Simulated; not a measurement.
## LaSb (NiAs-type structure)

The computed numbers are results of PBE, scalar-relativistic (no spin polarisation) in a plane-wave PAW code at 420 eV, Γ-centred 8×8×4 mesh, 0.05 eV Gaussian smearing; PAW files: the program's generated set soft_2.

```
La Sb
1.0
     4.57249    0.00000    0.00000
    -2.28625    3.95989    0.00000
     0.00000    0.00000    8.03671
La Sb
2 2
Direct
  0.00000 0.00000 0.00000
  0.00000 0.00000 0.50000
  0.33333 0.66667 0.25000
  0.66667 0.33333 0.75000
```

This is a trial structure; measured cells of the compound in the Crystallography Open Database are in space group Fm-3m (rock salt).

Cell and atoms are those of this level's equilibrium.

The cell has space group P6_3/mmc (read at 0.01 Å). In it the stress is -0.01, -0.01, 0.01, 0.00, 0.00, 0.00 GPa and the largest force component 0.000 eV/Å. Each change below starts from this cell, without further relaxation. Stress is in GPa, positive in compression, in the order xx, yy, zz, yz, xz, xy; energies are counted from the cell above and are free energies with the smearing's entropy, which match forces and stress in a metal.

Question: What happens when atom 4 (Sb) is moved by 0.08 Å along y?

Answer: The energy changes by 7.9 meV per cell, and the force on it along the shift is -0.204 eV/Å (−F/u = 2.55 eV/Å²). Stress: -0.29, 0.29, 0.07, 0.00, 0.00, 0.00.
```tsv
atom	Fx (eV/Å)	Fy	Fz
La1	0.000	0.065	0.019
La2	0.000	0.065	-0.019
Sb3	0.000	0.073	0.000
Sb4	0.000	-0.204	0.000
```
In a harmonic crystal the energy would rise by −½F·u = ½ × 2.55 × 0.08² eV = 8.2 meV, which matches.

Question: One atom was moved along a Cartesian axis, and these forces appeared. Which atom, and about how far?
| atom | Fx (eV/Å) | Fy | Fz |
| --- | --- | --- | --- |
| La1 | 0.000 | 0.000 | -0.817 |
| La2 | 0.000 | 0.000 | 0.425 |
| Sb3 | 0.000 | 0.000 | 0.216 |
| Sb4 | 0.000 | 0.000 | 0.175 |

Answer: Atom 1 (La) is moved by 0.12 Å along z; the energy changes by 49.1 meV per cell.

Question: A single strain component, atoms carried along, gave the stress 0.02, 0.01, 0.04, 0.00, -0.66, 0.00. Which component, and about how large?

Answer: An engineering strain of 2 % in xz; the energy changes by 6.0 meV per cell.

Question: A single strain component, atoms carried along, gave the stress -0.62, -0.62, -2.03, 0.00, 0.00, 0.00. Which component, and about how large?

Answer: An engineering strain of 2 % in zz; the energy changes by 18.6 meV per cell.

Question: All atoms and the cell are disturbed at random:
```xyz
4
Lattice="4.5210 0.0151 -0.0549 -2.2474 3.9778 0.0450 -0.0966 0.0356 7.9867" Properties=species:S:1:pos:R:3 pbc="T T T"
La    0.0866   -0.1660    0.0084
La   -0.1931    0.1214    3.9324
Sb    0.0405    2.7424    2.1419
Sb    2.1947    1.3485    5.8874
```
Give the energy change, the stress and the forces.

Answer: 213.2 meV per cell; stress 1.82, 0.46, 1.38, 0.48, 1.17, 0.47 GPa.
```
atom  Fx (eV/Å)      Fy      Fz
 La1     -0.157   0.209  -0.296
 La2      0.598  -0.005   0.702
 Sb3     -0.352  -0.314  -0.977
 Sb4     -0.090   0.110   0.571
```

Question: All atoms and the cell are disturbed at random:
```
CELL_PARAMETERS angstrom
4.61638 0.04709 -0.06733
-2.26741 4.03057 0.00353
-0.11834 -0.06115 7.92281
ATOMIC_POSITIONS crystal
La 0.99655 0.98163 0.00860
La 0.00621 0.01158 0.50102
Sb 0.33501 0.66799 0.25334
Sb 0.66223 0.33880 0.73705
```
Give the energy change, the stress and the forces.

Answer: 105.5 meV per cell; stress -0.54, -1.52, 0.58, 0.43, 1.02, -0.31 GPa.
```
atom  Fx (eV/Å)      Fy      Fz
 La1     -0.137   0.133  -0.523
 La2     -0.069  -0.092   0.052
 Sb3      0.087  -0.096  -0.137
 Sb4      0.119   0.055   0.608
```

For elements this heavy, spin–orbit coupling would shift levels and gaps; it isn't included here.

Time and hardware: 7 timed runs behind this (PBE single point; inputs of 4 atoms) needed 5.5 to 37 s of wall time each (median 22 s), on 2 threads of Arm Neoverse V2. Launch command: `dft run input.yaml --threads 2 --pin off --max-ram 2662MiB --backend cpu --events-out ev --progress --plain --runs-dir out`. The hosts were shared, so the times are rough. The program was a development build.
